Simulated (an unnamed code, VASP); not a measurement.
S: VASP beside the unnamed code

Contents of INCAR:

```
SYSTEM = S
PREC = Accurate ; ENCUT = 520
EDIFF = 1E-7 ; ISMEAR = -1
SIGMA = 0.05 ; LREAL = .FALSE.
LASPH = .TRUE. ; NELM = 100
ALGO = Normal ; ISIF = 2
LWAVE = .FALSE. ; LCHARG = .FALSE.
GGA = PE ; NBANDS = 9
```

The input KPOINTS:

```
regular mesh
0
G
  22 22 22
  0 0 0
```

File POSCAR:

```
S
1.0
    0.0000000000      1.4876990163      1.4876990163
    1.4876990163      0.0000000000      1.4876990163
    1.4876990163      1.4876990163      0.0000000000
S
1
Direct
    0.0000000000      0.0000000000      0.0000000000
```

Input for the unnamed code:

```yaml
crystal:
  lattice:
    - [0.0, 1.4876990163, 1.4876990163]
    - [1.4876990163, 0.0, 1.4876990163]
    - [1.4876990163, 1.4876990163, 0.0]
  atoms:
    - { symbol: S, position: [0.0, 0.0, 0.0] }
kpoints:
  mp_grid: { grid: [22, 22, 22] }
scf:
  occupations: { method: fermi_dirac, width: 0.05 }
hamiltonian:
  xc: pbe
  pseudopotentials: { kind: paw }
output:
  forces: true
  stress: true
  eigenvalues: true
```

Change from the starting cell: volume scaled by 0.415, to set the pressure.

Alike in both runs: task single point; functional PBE; k mesh 22 × 22 × 22; occupations fermi-dirac, width 0.05 eV; no spin polarisation.

```csv
,VASP,unnamed code
version,VASP 6.6.1,unnamed code
potentials or method,"VASP PAW PBE potentials, release 64 (S)","PAW with the unnamed code's default frozen-core files, scalar-relativistic"
plane-wave cutoff (eV),520,420
valence electrons in the cell,6,6
```

|  | VASP | unnamed code | unnamed code less VASP |
| --- | --- | --- | --- |
| pressure (GPa) | 387.4 | 394.5 | +7.07 |

With one functional, cell and mesh, what is left measures potentials, basis and numerics.

Caveats: the cell as given lies far from equilibrium; so large a pressure means that the cell lies far from this level's equilibrium, or that cutoff or potentials fall short (VASP).

How long it took:

|  | VASP | unnamed code |
| --- | --- | --- |
| wall time | not given | 1.1 s |
| run on | 1 core | 1 thread |
| processor | Intel Xeon Platinum 8259CL (Skylake/Cascade Lake) | Intel Xeon 6975P-C (Granite Rapids) |
| launch command | `mpirun -np 1 vasp_std > vasp.out` | `dft run input.yaml --threads 1 --pin off --max-ram 3584MiB --backend cpu --events-out ev --progress --plain --runs-dir out` |

Each time is that of a single run on a host shared with other jobs, which can slow it. A time includes anything else that the run computed. The unnamed code was a development build.
